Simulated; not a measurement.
This input for zincblende-structured PdSb was spoiled on purpose:

```yaml
crystal:
  lattice:
    - [0.0, 3.0084565102, 3.0084565102]
    - [3.0084565102, 0.0, 3.0084565102]
    - [3.0084565102, 3.0084565102, 0.0]
  atoms:
    - { symbol: Pd, position: [0.0, 0.0, 0.0] }
    - { symbol: Sb, position: [0.25, 0.25, 0.25] }
basis:
  ecutwfc: 420
  ecutrho_ratio: 4
kpoints:
  mp_grid: { grid: [1, 1, 1] }
hamiltonian:
  xc: pbe
scf:
  occupations: { method: gaussian, width: 0.05 }
  max_iter: 80
output:
  forces: true
  stress: true
```

Launched as:
```sh
dft run input.yaml --threads 2 --pin off --max-ram 2662MiB --backend cpu --events-out ev --progress --plain --runs-dir out
```

Q: What is wrong with it?

A: One k-point for a small cell. Against the sound input: kpoints.mp_grid.grid: [12, 12, 12] → [1, 1, 1] (the cap on iterations is only a precaution).

What the program printed:

SCF trace (energy estimate counted from the last row):
```
iteration  ΔE (eV)  density residual (eV)
        1   -0.254                 1.19e0
        2   -0.016                4.03e-1
        3   -0.053                2.70e-1
        4   -0.050                2.76e-1
        5   -0.056                2.88e-1
        6   -0.048                2.43e-1
        7  1.4e-03                1.95e-2
        8  4.9e-04                2.28e-4
        9  4.0e-06                1.53e-6
       10    0.000                3.03e-8
       11    0.000                1.89e-9
```

```
SCF 1 converged in 11 iterations: F = -13446.940214 eV  dr2 = 1.89e-9
SCF converged after 11 iterations
Free energy (F): -13446.940214 eV
E sigma→0 (E₀):  -13446.897899 eV
Entropy (-TS):   -0.084628 eV (-42.314 meV/atom)
Fermi energy:    14.065551 eV
--- Forces (eV/Å), atoms counted from 1 ---
  atom   1  Pd     0.00000000     0.00000000     0.00000000
  atom   2  Sb     0.00000000     0.00000000     0.00000000
--- Stress (GPa, compression-positive) ---
       37.689858       0.000000       0.000000
        0.000000      37.689858       0.000000
        0.000000       0.000000      37.689858
  P = ⅓ Tr σ = 37.6899 GPa (376.899 kbar)
```

The run converged all the same; its pressure of 38 GPa shows the fault against the sound run's. Its energy lies 5262 meV/atom from the sound one. Cost: 0.43 s on 2 threads of Arm Neoverse V1 (shared host), peak memory 0.27 GiB. The run before the change (PBE, 420 eV, 12×12×12 mesh) gave:

| run | P (GPa) | gap on the mesh (eV) | cell moment (μB) | largest force component (eV/Å) |
| --- | --- | --- | --- | --- |
| sound | 0.0 | metal | – | 0.000 |
| spoiled | 37.7 | metal | – | 0.000 |

This is a trial structure; measured cells of the compound in the Crystallography Open Database are in space group P63/mmc.

Of that run: The cell is a metal with an odd number of electrons, and spin polarisation wasn't tried.
